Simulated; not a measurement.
Computed with an electronic-structure code, DFT PBE, scalar-relativistic, plane waves, PAW. All cells share a 420 eV cutoff and Γ-centred k meshes spaced at most about 0.3 Å⁻¹ (about 0.25 or finer for metals, 2π included). No spin polarisation.

These are static total energies at zero pressure.

Question: Which of these relaxed structures of SbTe2O3 is the lowest in energy?
A.

```
Sb Te O
1.0
     5.76027    0.00000    0.00000
    -2.88014    4.98854    0.00000
     0.00000    0.00000    3.36749
Sb Te O
1 2 3
Direct
  0.00000 0.00000 0.00000
  0.33333 0.66667 0.00000
  0.66667 0.33333 0.00000
  0.50000 0.00000 0.50000
  0.50000 0.50000 0.50000
  0.00000 0.50000 0.50000
```

B.

```
Sb Te O
1.0
    -2.38493    2.38493    4.58030
     2.38493   -2.38493    4.58030
     2.38493    2.38493   -4.58030
Sb Te O
1 2 3
Direct
  0.50000 0.50000 0.00000
  0.75000 0.25000 0.50000
  0.25000 0.75000 0.50000
  0.50000 0.00000 0.50000
  0.00000 0.50000 0.50000
  0.00000 0.00000 0.00000
```

C.

```
Sb Te O
1.0
     4.66187    0.00000    0.00000
     0.00000    4.66187    0.00000
     0.00000    0.00000    5.22933
Sb Te O
1 2 3
Direct
  0.00000 0.00000 0.32133
  0.50000 0.00000 0.84564
  0.00000 0.50000 0.84564
  0.50000 0.00000 0.22586
  0.00000 0.50000 0.22586
  0.50000 0.50000 0.83012
```

D.

```
Sb Te O
1.0
     5.55441    0.00000    0.00000
    -2.77721    4.81026    0.00000
     0.00000    0.00000    3.64261
Sb Te O
1 2 3
Direct
  0.00000 0.00000 0.00000
  0.33333 0.66667 0.50000
  0.66667 0.33333 0.50000
  0.50000 0.00000 0.00000
  0.00000 0.50000 0.00000
  0.50000 0.50000 0.00000
```

Answer: C. The next of these, A, lies 0.32 eV/atom higher. Forms: C P4mm; A P6/mmm; D P6/mmm; B I4/mmm. All come from invented guesses.

Weakly bound directions are ill-defined at this level, which has no dispersion term (P4mm), and this can change margins and order among such cells. These runs have no spin–orbit coupling, which can matter for Sb and Te. In P4mm, P6/mmm at 16.1 Å³/atom, P6/mmm at 16.2 Å³/atom, I4/mmm an odd number of electrons in the primitive cell allows no gap without spin; a larger cell or a magnetic state could open one. O stands nearly free of neighbours here, and without spin polarisation the energy of such atoms comes out too high. Cells relaxed within their symmetry can be saddle points. Some candidate types were left out of the draw beforehand, so a known form may be missing.
